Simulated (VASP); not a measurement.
# Rh (Im-3m) in VASP: a series of runs, part 3 of 3

VASP 6.6.1. Earlier steps stand in the parts before.

## Step 5: Electric field gradients, PBE

INCAR

```
PREC = Accurate ; ENCUT = 520
EDIFF = 1E-8 ; ISMEAR = -1
SIGMA = 0.05 ; LREAL = False
LASPH = True ; NELM = 60
ALGO = Normal ; ISIF = 2
LWAVE = False ; LCHARG = False
GGA = PE ; LEFG = True
NBANDS = 14
```

KPOINTS

```
regular mesh
0
Gamma
  16 16 16
```

POSCAR

```
Rh
1.0
   -1.5352276118      1.5352276118      1.5352276118
    1.5352276118     -1.5352276118      1.5352276118
    1.5352276118      1.5352276118     -1.5352276118
Rh
1
Direct
    0.0000000000      0.0000000000      0.0000000000
```

Potentials or basis: VASP PAW PBE potentials, release 64 (Rh_pv).

Launch:

```
$ cat potpaw_PBE.64/Rh_pv/POTCAR > POTCAR
$ mpirun -np 1 vasp_std > vasp.out
```

OUTCAR:

```text
PREC = Accurate
   ENCUT = 520
   EDIFF = 1E-8
   ISMEAR = -1
   LREAL = False
   LASPH = True
   NELM = 60
   ISIF = 2
   GGA = PE

 ion  position               nearest neighbor table
   1  0.000  0.000  0.000-

  LATTYP: Found a body centered cubic cell.
 ALAT       =     3.0704552236

  Lattice vectors:

 A1 = (  -1.5352276118,   1.5352276118,   1.5352276118)
 A2 = (   1.5352276118,  -1.5352276118,   1.5352276118)
 A3 = (   1.5352276118,   1.5352276118,  -1.5352276118)

Analysis of symmetry for initial positions (statically):
=====================================================================
 Subroutine PRICEL returns:
 Original cell was already a primitive cell.

 Routine SETGRP: Setting up the symmetry group for a
 body centered cubic supercell.

 Subroutine GETGRP returns: Found 48 space group operations
 (whereof 48 operations were pure point group operations)
 out of a pool of 48 trial point group operations.

The static configuration has the point symmetry O_h .

Analysis of symmetry for dynamics (positions and initial velocities):
=====================================================================
 Subroutine PRICEL returns:
 Original cell was already a primitive cell.

 Routine SETGRP: Setting up the symmetry group for a
 body centered cubic supercell.

 Subroutine GETGRP returns: Found 48 space group operations
 (whereof 48 operations were pure point group operations)
 out of a pool of 48 trial point group operations.

The dynamic configuration has the point symmetry O_h .

 Subroutine INISYM returns: Found 48 space group operations
 (whereof 48 operations are pure point group operations),
 and found     1 'primitive' translations

----------------------------------------------------------------------------------------

                                     Primitive cell

  volume of cell :      14.4737

  direct lattice vectors                    reciprocal lattice vectors
    -1.535227612  1.535227612  1.535227612     0.000000000  0.325684606  0.325684606
     1.535227612 -1.535227612  1.535227612     0.325684606  0.000000000  0.325684606
     1.535227612  1.535227612 -1.535227612     0.325684606  0.325684606  0.000000000

  length of vectors
     2.659092225  2.659092225  2.659092225     0.460587587  0.460587587  0.460587587

  position of ions in fractional coordinates (direct lattice)
     0.000000000  0.000000000  0.000000000

  ion indices of the primitive-cell ions
   primitive index   ion index
                 1           1

----------------------------------------------------------------------------------------

 KPOINTS: regular mesh

Automatic generation of k-mesh.
 Grid dimensions read from file:
 generate k-points for:   16   16   16

 Generating k-lattice:

[... 66 lines left out ...]
   NFREE  =      0    steps in history (QN), initial steepest desc. (CG)
   ISIF   =      2    stress and relaxation
   ISYM   =      2    0-nonsym 1-usesym 2-fastsym
   POTIM  = 0.5000    time-step for ionic-motion
   TEBEG  =    0.0;   TEEND  =   0.0 temperature during run
   PSTRESS=    0.0 pullay stress
   NELECT =      15.0000    total number of electrons
   NUPDOWN=      -1.0000    fix difference up-down
   EMIN   =  10.00;   EMAX   =-10.00  energy-range for DOS
   EFERMI =   0.00;   METHOD = LEGACY
   ISMEAR =    -1;   SIGMA  =   0.05  broadening in eV -4-tet -1-fermi 0-gaus
   EFERMI_NEDOS =   21; number of points for ismear=-14 and -15
   IALGO  =     38    algorithm
   IMIX   =      4    mixing-type and parameters
     AMIX     =   0.40;   BMIX     =  1.00
     AMIX_MAG =   1.60;   BMIX_MAG =  1.00
  volume/ion in A,a.u.               =      14.47        97.67
  Fermi-wavevector in a.u.,A,eV,Ry     =   1.656707  3.130723 37.343631  2.744679
  Thomas-Fermi vector in A             =   2.744586
   LORBIT       =      0    0 simple, 1 ext, 2 COOP (PROOUT), +10 PAW based schemes
   GGA     = PE    functional components
   LHFCALC =     F    Hartree Fock is set to
   AEXX    =    0.0000 exact exchange contribution
   IVDW    =     0    specifies the selected vdW correction
   LEPSILON=     F    determine dielectric tensor
   LRPA    =     F    only Hartree local field effects (RPA)
 non-spin polarized calculation
  energy-cutoff  :      520.00
  volume of cell :       14.47
 maximum number of plane-waves:       402
   NGX =  9   NGY =  9   NGZ =  9

 number of electron      15.0000005 magnetization

 Free energy of the ion-electron system (eV)
  ---------------------------------------------------
  ext. energy  EPLUGINS =         0.00000000
  ---------------------------------------------------
  free energy    TOTEN  =        -6.91338883 eV

  energy without entropy =       -6.88998151  energy(sigma->0) =       -6.90168517

 E-fermi :  10.8130     XC(G=0): -13.6842

 val. band max:       10.8079094213   @ k =   0.2500   0.2500   0.0625
 cond. band min:      10.8160761073   @ k =  -0.4375   0.5000   0.3750
 fundamental gap:      0.0081666860
 Fermi energy:        10.8129859919

 k-point     1 :       0.0000    0.0000    0.0000
  band No.  band energies     occupation
      1     -35.1511      2.00000
      2     -35.1511      2.00000
      3     -35.1511      2.00000
      4       3.4107      2.00000
      5       8.0781      2.00000
      6       8.0781      2.00000
      7       8.0781      2.00000
      8      10.4023      1.99946
      9      10.4023      1.99946
     10      29.2603      0.00000
     11      29.2603      0.00000
     12      29.2603      0.00000
     13      31.9607      0.00000
     14      38.8675      0.00000
[... 377 lines left out ...]
      1     -35.6414      2.00000
      2     -35.3560      2.00000
      3     -35.2035      2.00000
      4       6.1888      2.00000
      5       7.1116      2.00000
      6       8.1248      2.00000
      7       9.9929      2.00000
      8      10.8405      0.73201
      9      13.0753      0.00000
     10      23.6541      0.00000
     11      25.1502      0.00000
     12      29.1965      0.00000
     13      31.9634      0.00000
     14      33.0354      0.00000

 [... further k-points ...]
[... 5 lines left out ...]
  --------------------------------------------------------------------------------------
  -------------------------------------------------------------------------------------
  Total        0.0038768      0.0038768      0.0038768     -0.0000000     -0.0000000      0.0000000
  in kB        0.4291415      0.4291415      0.4291415     -0.0000000     -0.0000000      0.0000000
  external PRESSURE =       0.4291415 kB  Pullay stress =       0.0000000 kB

 VOLUME and BASIS-vectors are now :
 -----------------------------------------------------------------------------
  energy-cutoff  :      520.00
  volume of cell :       14.47
      direct lattice vectors                 reciprocal lattice vectors
    -1.535227612  1.535227612  1.535227612     0.000000000  0.325684606  0.325684606
     1.535227612 -1.535227612  1.535227612     0.325684606  0.000000000  0.325684606
     1.535227612  1.535227612 -1.535227612     0.325684606  0.325684606  0.000000000

 POSITION                                       TOTAL-FORCE (eV/Angst)
 -----------------------------------------------------------------------------------
      0.00000      0.00000      0.00000        -0.000000      0.000000     -0.000000
 -----------------------------------------------------------------------------------
    total drift:                                0.000000     -0.000000      0.000000

  FREE ENERGIE OF THE ION-ELECTRON SYSTEM (eV)
  ---------------------------------------------------
  free  energy   TOTEN  =        -6.9133888263 eV

  energy  without entropy=       -6.8899815102  energy(sigma->0) =       -6.90168517

 Electric field gradients (V/A^2)
---------------------------------------------------------------------
 ion       V_xx      V_yy      V_zz      V_xy      V_xz      V_yz
---------------------------------------------------------------------
   1       0.000    -0.000    -0.000    -0.000    -0.000    -0.000
---------------------------------------------------------------------

 Electric field gradients after diagonalization (V/A^2)
 (convention: |V_zz| > |V_xx| > |V_yy|)
----------------------------------------------------------------------
 ion       V_xx      V_yy      V_zz     asymmetry (V_yy - V_xx)/ V_zz
----------------------------------------------------------------------
   1       0.000     0.000    -0.000       0.000
----------------------------------------------------------------------

           NMR quadrupolar parameters

 Cq : quadrupolar parameter    Cq=e*Q*V_zz/h
 eta: asymmetry parameters     (V_yy - V_xx)/ V_zz
 Q  : nuclear electric quadrupole moment in mb (millibarn)
----------------------------------------------------------------------
 ion       Cq(MHz)       eta       Q (mb)
----------------------------------------------------------------------
   1      -0.000       0.000       1.000
----------------------------------------------------------------------
```

OSZICAR:

```text
N       E                     dE             d eps       ncg     rms          rms(c)
DAV:   1     0.120107364168E+03    0.12011E+03   -0.87587E+03  4076   0.114E+03
DAV:   2    -0.576082543786E+01   -0.12587E+03   -0.12049E+03  4486   0.338E+02
DAV:   3    -0.731900426333E+01   -0.15582E+01   -0.15545E+01  4936   0.414E+01
DAV:   4    -0.732527589331E+01   -0.62716E-02   -0.62706E-02  4792   0.268E+00
DAV:   5    -0.732533683662E+01   -0.60943E-04   -0.60940E-04  4916   0.233E-01    0.924E+00
DAV:   6    -0.692794570824E+01    0.39739E+00   -0.74722E-01  4402   0.113E+01    0.351E+00
DAV:   7    -0.691609621277E+01    0.11849E-01   -0.13385E-02  4948   0.128E+00    0.173E+00
DAV:   8    -0.691344455246E+01    0.26517E-02   -0.26372E-03  4246   0.670E-01    0.128E-01
DAV:   9    -0.691338760286E+01    0.56950E-04   -0.52075E-05  4780   0.967E-02    0.115E-02
DAV:  10    -0.691338888455E+01   -0.12817E-05   -0.26292E-06  4690   0.193E-02    0.191E-03
DAV:  11    -0.691338873739E+01    0.14717E-06   -0.71210E-08  4810   0.325E-03    0.418E-04
DAV:  12    -0.691338881980E+01   -0.82410E-07   -0.34069E-09  2984   0.785E-04    0.651E-05
DAV:  13    -0.691338882632E+01   -0.65224E-08   -0.13274E-10  2282   0.137E-04
   1 F= -.69133888E+01 E0= -.69016852E+01  d E =-.234073E-01
```

Run time: 11 s. Hardware: 1 thread of Intel Xeon 6975P-C (Granite Rapids), shared host; peak memory 0.14 GiB.

What came out:

```yaml
Free_energy: -6.9134 eV
Pressure: 0.0 GPa
Band_gap_on_the_k_mesh: none (metal or under the smearing width)
```

Electric field gradients, principal values (V/Å²):
```
atom    Vxx    Vyy    Vzz
1 Rh  0.000  0.000  0.000
```

## Step 6: Electric field gradients, PBE, non-collinear spin, zero start, spin-orbit coupling

INCAR

```
SYSTEM = Rh
  ALGO = Fast
  EDIFF = 1E-8
  ENCUT = 520
  GGA = PE
  GGA_COMPAT = .FALSE.
  ISIF = 2
  ISMEAR = -1
  LASPH = .TRUE.
  LCHARG = .FALSE.
  LEFG = .TRUE.
  LMAXMIX = 4
  LORBIT = 11
  LORBMOM = .TRUE.
  LREAL = .FALSE.
  LSORBIT = .TRUE.
  LWAVE = .FALSE.
  MAGMOM = 0 0 0
  NBANDS = 26
  NELM = 150
  PREC = Accurate
  SIGMA = 0.05
```

KPOINTS

```
k-points
0
G
  16 16 16
  0 0 0
```

POSCAR

```
Rh
1.0
   -1.5352276116      1.5352276116      1.5352276116
    1.5352276116     -1.5352276116      1.5352276116
    1.5352276116      1.5352276116     -1.5352276116
Rh
1
Direct
    0.0000000000      0.0000000000      0.0000000000
```

Potentials or basis: VASP PAW PBE potentials, release 64 (Rh_pv).

Launch:

```
$ cat potpaw_PBE.64/Rh_pv/POTCAR > POTCAR
$ mpirun -np 1 vasp_ncl > vasp.out
```

OUTCAR:

```text
SYSTEM = Rh
   EDIFF = 1E-8
   ENCUT = 520
   GGA = PE
   ISIF = 2
   ISMEAR = -1
   LASPH = .TRUE.
   LORBIT = 11
   LREAL = .FALSE.
   LSORBIT = .TRUE.
   NELM = 150
   PREC = Accurate

 ion  position               nearest neighbor table
   1  0.000  0.000  0.000-

  LATTYP: Found a body centered cubic cell.
 ALAT       =     3.0704552232

  Lattice vectors:

 A1 = (  -1.5352276116,   1.5352276116,   1.5352276116)
 A2 = (   1.5352276116,  -1.5352276116,   1.5352276116)
 A3 = (   1.5352276116,   1.5352276116,  -1.5352276116)

Analysis of symmetry for initial positions (statically):
=====================================================================
 Subroutine PRICEL returns:
 Original cell was already a primitive cell.

 Routine SETGRP: Setting up the symmetry group for a
 body centered cubic supercell.

 Subroutine GETGRP returns: Found 48 space group operations
 (whereof 48 operations were pure point group operations)
 out of a pool of 48 trial point group operations.

The static configuration has the point symmetry O_h .

Analysis of symmetry for dynamics (positions and initial velocities):
=====================================================================
 Subroutine PRICEL returns:
 Original cell was already a primitive cell.

[... 931 lines left out ...]
----------------------------------------------------------------------

 orbital moment (x)

 # of ion     p       d       tot
 ----------------------------------------
  1        -0.000  -0.000  -0.000
 ----------------------------------------
           -0.000  -0.000  -0.000

 orbital moment (y)

 # of ion     p       d       tot
 ----------------------------------------
  1        -0.000   0.000   0.000
 ----------------------------------------
           -0.000   0.000   0.000

 orbital moment (z)

 # of ion     p       d       tot
 ----------------------------------------
  1         0.000   0.000   0.000
 ----------------------------------------
            0.000   0.000   0.000

 Spin-Orbit-Coupling matrix elements

 Ion:    1  E_soc:     -0.3219733
 l=   1
     0.0000000    -0.0415083    -0.0415083
    -0.0415083     0.0000000    -0.0415083
    -0.0415083    -0.0415083     0.0000000
 l=   2
     0.0000000    -0.0014330     0.0000000    -0.0014330    -0.0107210
    -0.0014330     0.0000000    -0.0080407    -0.0014330    -0.0026802
     0.0000000    -0.0080407     0.0000000    -0.0080407     0.0000000
    -0.0014330    -0.0014330    -0.0080407     0.0000000    -0.0026802
    -0.0107210    -0.0026802     0.0000000    -0.0026802     0.0000000
 l=   3
     0.0000000     0.0000000     0.0000000     0.0000000     0.0000000     0.0000000     0.0000000
     0.0000000     0.0000000     0.0000000     0.0000000     0.0000000     0.0000000     0.0000000
     0.0000000     0.0000000     0.0000000     0.0000000     0.0000000     0.0000000     0.0000000
     0.0000000     0.0000000     0.0000000     0.0000000     0.0000000     0.0000000     0.0000000
     0.0000000     0.0000000     0.0000000     0.0000000     0.0000000     0.0000000     0.0000000
     0.0000000     0.0000000     0.0000000     0.0000000     0.0000000     0.0000000     0.0000000
     0.0000000     0.0000000     0.0000000     0.0000000     0.0000000     0.0000000     0.0000000

 total charge

# of ion       s       p       d       tot
------------------------------------------
    1        0.382   6.257   7.089  13.727

 magnetization (x)

# of ion       s       p       d       tot
------------------------------------------
    1       -0.000   0.000   0.000  -0.000

 magnetization (y)

# of ion       s       p       d       tot
------------------------------------------
    1        0.000  -0.000   0.000   0.000

 magnetization (z)

# of ion       s       p       d       tot
------------------------------------------
    1        0.000   0.000  -0.000   0.000
```

OSZICAR:

```text
N       E                     dE             d eps       ncg     rms          rms(c)
DAV:   1     0.167008487330E+03    0.16701E+03   -0.88152E+03  7556   0.131E+03
DAV:   2    -0.320476017753E+01   -0.17021E+03   -0.16307E+03  7822   0.417E+02
DAV:   3    -0.745917449696E+01   -0.42544E+01   -0.42106E+01  8508   0.734E+01
DAV:   4    -0.748736061663E+01   -0.28186E-01   -0.28176E-01  8612   0.596E+00
DAV:   5    -0.748776616516E+01   -0.40555E-03   -0.40545E-03  9050   0.712E-01    0.937E+00
RMM:   6    -0.708994442764E+01    0.39782E+00   -0.68162E-01  8109   0.866E+00    0.376E+00
RMM:   7    -0.707802663709E+01    0.11918E-01   -0.23491E-02  8142   0.174E+00    0.184E+00
RMM:   8    -0.707520852575E+01    0.28181E-02   -0.32908E-03  8666   0.685E-01    0.642E-01
RMM:   9    -0.707522108677E+01   -0.12561E-04   -0.29260E-04  8886   0.196E-01    0.450E-02
RMM:  10    -0.707520787697E+01    0.13210E-04   -0.72281E-05  9520   0.936E-02    0.226E-02
RMM:  11    -0.707521055685E+01   -0.26799E-05   -0.14604E-05  9621   0.438E-02    0.267E-03
RMM:  12    -0.707521081848E+01   -0.26163E-06   -0.41027E-06  9803   0.202E-02    0.180E-03
RMM:  13    -0.707521081822E+01    0.26603E-09   -0.60915E-07 11401   0.675E-03    0.124E-03
RMM:  14    -0.707521067774E+01    0.14048E-06   -0.14498E-07  9706   0.444E-03    0.816E-04
RMM:  15    -0.707521073518E+01   -0.57449E-07   -0.49909E-08  9427   0.268E-03    0.514E-05
RMM:  16    -0.707521073672E+01   -0.15393E-08   -0.15489E-08  7182   0.121E-03
   1 F= -.70752107E+01 E0= -.70633938E+01  d E =-.236340E-01  mag=    -0.0000     0.0000     0.0000
```

stdout:

```text
POSCAR found type information on POSCAR Rh
 POSCAR found :  1 types and       1 ions
 scaLAPACK will be used
 LDA part: xc-table for (Slater+PW92), standard interpolation
 POSCAR, INCAR and KPOINTS ok, starting setup
 FFT: planning ... GRIDC
 FFT: planning ... GRID_SOFT
 FFT: planning ... GRID
 WAVECAR not read
 entering main loop
ion   1
```

It took 68 s on 1 thread of Intel Xeon 6975P-C (Granite Rapids), shared host; peak memory 0.2 GiB.

What came out:

- Free energy: -7.0752 eV
- Pressure: 0.4 GPa
- Net moment: 0.00 μB per cell
- Valence electrons inside the program's atomic spheres: Rh 13.73

Moments on the atoms (μB; x, y, z):
```
Rh  0.00 0.00 0.00
```

Electric field gradients, principal values (V/Å²):
| atom | Vxx | Vyy | Vzz |
| --- | --- | --- | --- |
| 1 Rh | 0.000 | 0.000 | 0.000 |

## Step 7: Overview

| task | spin | cell | k mesh for the DOS | occupations for the DOS | gap on the mesh (eV) | pressure (GPa) |
| --- | --- | --- | --- | --- | --- | --- |
| density of states | off | as given | 24 × 24 × 24 | tetrahedron | - | - |
| electric field gradients | off | volume scaled by 1.05, PAW files | - | - | none | -10.0 |
| electric field gradients | off | volume scaled by 0.975, PAW files | - | - | none | 6.4 |
| electric field gradients | off | as given | - | - | none | 0.0 |
| electric field gradients | non-collinear, zero start, SOC | as given | - | - | - | 0.4 |

Alike in all rows: level PBE; potentials or basis VASP PAW PBE potentials, release 64 (Rh_pv); k mesh 16 × 16 × 16; cutoff (eV) 520; smearing fermi-dirac 0.05 eV.

Caveats: tetrahedron occupations give inexact forces and stress in metals (some runs).

Absolute energies hang on the potentials; compare differences alone.
